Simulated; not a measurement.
input.yaml

```yaml
crystal:
  lattice:
    - [0.0, 2.272884974, 2.272884974]
    - [2.272884974, 0.0, 2.272884974]
    - [2.272884974, 2.272884974, 0.0]
  atoms:
    - { symbol: Cd, position: [0.0, 0.0, 0.0] }
hamiltonian:
  xc: pbesol
  pseudopotentials:
    kind: paw
    paw:
      Cd: "pseudopotentials/Cd.paw"
basis:
  ecutwfc: 420
  fft_grid_basis: typed
kpoints:
  mp_grid: { grid: [14, 14, 14], shift: [0, 0, 0] }
magnetization:
  spin_polarized: false
scf:
  occupations: { method: fermi_dirac, width: 0.1 }
  lower_state_search: "off"
output:
  stress: true
  write_density: true
  write_potential: true
  elf: true
  volumetric_format: npy
```

and its output:

```
Warning: the record states the generating functional pbe (its physics header spells it `PBE`), which answers neither for hamiltonian.xc's functional nor for the pbesol family's — results may be inconsistent (PPs are generated against a specific XC)
Engine: dft, aarch64-unknown-linux-gnu
Pseudopotentials: kind: paw
Pseudopotential: Cd, paw, valence charge 20, recommended cutoff 420 eV (normal) 
Functional definition: PBEsol
  exchange = pbesol_x
  correlation = pbesol_c
Crystal: 1 atoms, lattice volume = 23.483 Å³
Basis set: ecut = 420 eV, 459 PW (Γ)
Bands: 14, of which v1, the nominal top of the filled ones, is band 10 counted from 1 (9 counted from 0)
Symmetry: 48 space group operations
Space group: Fm-3m (ITA 225), of the structure as read, at distance tolerance 2.9e-5 Å
k-points: 104 of 2744
Non-local potential: Cd, projectors of the file, l = 0: 3, l = 1: 2, l = 2: 2, l = 3: 1
PAW form: soft (Blöchl's): semilocal exchange-correlation on the pseudo side does not see the compensation charge
PAW frozen core: Cd, regenerated for the run's functional, and the local potential with it (the file was generated under x = pbe(κ = 0.804, μ = 0.2195149727645171), c = pbe(β = 0.06672455060314922))
PAW one-centre angular grid: Cd, 590 points (default); XC on 64 Gauss nodes
Initial density: superposition of atomic densities (neutral atoms: chi_scale 0, normalization atom), corrected by the library's trained network
Initial wavefunctions: pseudopotential atomic-orbital guess
Functional: x = pbesol(κ = 0.804, μ = 0.12345679012345678), c = pbesol(β = 0.046)
SCF iter   1: F=—  HF=-8184.015917 eV  |F-HF|=—  |Δ(HF+E_count)|=         —  Δρ=5.46e-3  dr2=6.09e-3  ethr=1.77e-3  ⟨swp⟩=5.2  Hψ=7399  notcnv=0
SCF iter   2: F=—  HF=-8184.014139 eV  |F-HF|=—  |Δ(HF+E_count)|=   1.78e-3  Δρ=1.58e-3  dr2=6.57e-4  ethr=3.04e-5  ⟨swp⟩=2.2  Hψ=2995  notcnv=0
SCF iter   3: F=—  HF=-8184.013903 eV  |F-HF|=—  |Δ(HF+E_count)|=   2.36e-4  Δρ=4.55e-4  dr2=1.66e-5  ethr=3.28e-6  ⟨swp⟩=2.0  Hψ=1980  notcnv=0
SCF iter   4: F=—  HF=-8184.013878 eV  |F-HF|=—  |Δ(HF+E_count)|=   2.47e-5  Δρ=6.03e-5  dr2=3.59e-7  ethr=8.32e-8  ⟨swp⟩=2.0  Hψ=2300  notcnv=0
iter 5 did not close the SCF: its close was put off for the readings that it lacked (scf_convergence_deferred on its scf_iter line)
SCF iter   5: F=-8184.013878 eV  HF=-8184.013878 eV  |F-HF|=9.09e-12  |Δ(HF+E_count)|=   1.23e-7  Δρ=2.08e-6  dr2=3.81e-10  ethr=1.79e-9  ⟨swp⟩=2.0  Hψ=2294  notcnv=0
SCF iter   6: F=-8184.013878 eV  HF=-8184.013878 eV  |F-HF|=1.55e-11  |Δ(HF+E_count)|=  1.47e-10  Δρ=3.56e-7  dr2=1.87e-11  ethr=1.90e-12  ⟨swp⟩=3.7  Hψ=6154  notcnv=0
SCF 1 converged in 6 iterations: F = -8184.013878 eV  dr2 = 1.87e-11
SCF converged after 6 iterations
Free energy (F): -8184.013878 eV
Harris-Foulkes:  -8184.013878 eV  (|F-HF|=1.55e-11)
Internal energy: -8184.004792 eV  (E = F + TS)
E sigma→0 (E₀):  -8184.009335 eV
Entropy (-TS):   -0.009086 eV (-9.086 meV/atom)
Fermi energy:    12.871142 eV
--- Per-component energies (eV) ---
  E_band       = -422.629967
  E_kinetic    = 504.169046
  E_local      = -3058.994052  (includes V_loc(G=0)·N_el)
  E_nonlocal   = 35.421207
  E_hartree    = 1427.997764
  E_xc         = -175.226823
  E_vxc        = -220.721627  (∫ρ·V_xc dr)
  E_paw        = -4013.018368  (= ΣΔE_a)
  E_vpaw       = -538.500386  (= ΣTr[D̂ρ^β])
  E_aug_tail   = 0.000012  (compensation charges beyond the density's cutoff)
  E_ewald      = -2904.695538
  E_core_change = 0.341960  (= ΣΔE_core)
  E_smearing   = -0.009086  (= −TS)
  E_closure    = 0.000000  (closes the sum)
  Σ components = -8184.013878   (vs F -8184.013878, Δ=0.00e0)
--- Stress (GPa, compression-positive) ---
       -4.873644       0.000000      -0.000000
       -0.000000      -4.873644       0.000000
       -0.000000      -0.000000      -4.873644
  P = ⅓ Tr σ = -4.8736 GPa (-48.736 kbar)
--- Band table (eV; the first three rows and the last of 104) ---
  k-point 0: bands = ["-89.7525", "-50.8206", "-50.8206", "-50.8206", "4.0487", "4.0487", "4.0487", "4.4401", "4.4401", "4.6405", "25.9367", "26.9172", "26.9172", "26.9172"]
  k-point 1: bands = ["-89.7524", "-50.8218", "-50.8208", "-50.8208", "4.0370", "4.0672", "4.0672", "4.4359", "4.4359", "4.7668", "25.1241", "26.2124", "26.7464", "26.7464"]
  k-point 2: bands = ["-89.7521", "-50.8253", "-50.8214", "-50.8214", "3.9883", "4.1095", "4.1095", "4.4346", "4.4346", "5.1633", "22.6532", "26.1763", "26.3484", "26.3484"]
  k-point 103: bands = ["-89.7502", "-50.8391", "-50.8360", "-50.8307", "3.8453", "3.9247", "4.2127", "4.5163", "4.8465", "14.3034", "14.5673", "15.6309", "16.6993", "28.6030"]
```

The PBEsol equation of state behind this took 1.7 s of wall time on 2 threads (processor not recorded). The program was a development build.
